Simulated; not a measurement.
Computed with DFT PBE, scalar-relativistic, plane waves, PAW. Cutoff 420 eV, Γ-centred meshes of about 0.25 Å⁻¹ or finer for metals and 0.3 Å⁻¹ for insulators (2π included), Gaussian smearing. No spin polarisation.

Relaxed forms of Be₂S:

Cell 1. Space group P4bm (No. 100), tetragonal, a = 4.545 Å, c = 5.611 Å. Be is surrounded by 2 S at 2.07 Å and 5 Be at 2.34–2.44 Å; S is surrounded by 4 Be at 2.07 Å.

Cell 2. Space group Pnma (No. 62), orthorhombic, a = 3.329 Å, b = 3.238 Å, c = 16.757 Å. Around Be on its first site lie 2 S at 2.06 Å, 6 Be at 2.33–2.40 Å and 2 Be at 2.59 Å; around Be on its second site lie 2 S at 2.15 Å and 8 Be at 2.29–2.40 Å; S is surrounded by 4 Be at 2.06–2.15 Å.

Q: How do gap and energy differ between these forms?

A: Gaps on the mesh: 1.72 eV for cell 1, none for cell 2. Lowest in energy is cell 2; cell 1 lies 314 meV/atom higher. The widest gap doesn't belong to the lowest form. Counting S atoms around Be (those within 1.25 times the shortest such distance or 1.15 times the sum of covalent radii): cell 1 (P4bm, 19.3 Å³/atom) has Be 2; cell 2 (Pnma, 15.1 Å³/atom) has Be 2.

Gaps are read on each cell's k mesh and can be smaller between its points; Kohn–Sham gaps at this level usually fall short of measured ones, and a small gap can close altogether. No dispersion correction is applied, so the spacing and binding between layers, chains or molecules are poorly described (P4bm, Pnma), and this can change margins and order among such cells. Cell 2 has imaginary phonons (to 39i cm⁻¹ on its k mesh, which matters in a metal), so it may be a saddle point. A kick in its own cell came back all the same. Other cells relaxed within their symmetry can be saddle points. Some structure types and database cells were kept out of the candidates from the start, so a known form may be missing.

The lower-energy form is the metallic and denser one, at 15.1 against 19.3 Å³/atom, so opening a gap brings no overall energetic advantage here. The shortest Be–S contacts are nearly the same in both cells, which suggests that the difference lies mainly in how beryllium bonds to itself. Relative to BeS, the composition is rich in metal: sulfur can fill its valence shell and still leave beryllium valence electrons for Be–Be bonding.

In P4bm these electrons probably occupy localised, multicentre Be–Be bonding states, separated from the antibonding ones by the 1.72 eV gap. In Pnma the more extensive Be–Be contacts probably broaden these states into overlapping bands, giving delocalised bonding closer to that in elemental beryllium. Such bonding suits an atom with few valence electrons and accessible 2p orbitals, and plausibly accounts for much of the 314 meV/atom preference.

This ordering doesn't show that Be₂S would resist separation into BeS and beryllium metal, the familiar phases of this system.

Wall-clock times, where recorded: PBE cell relaxation (2 runs, 6 to 12 atoms), 59 s to 4 min each on one thread; PBE phonon run, 9.7 min on 3 threads. They ran on Intel Xeon at 2.7 GHz. Launch command of the longest: `dft run input.yaml --threads 3 --pin off --max-ram 7680MiB --backend cpu --events-out ev --progress --plain --runs-dir out`. This isn't a like-for-like benchmark. The hosts were shared, so the times are rough. The program was a development build.
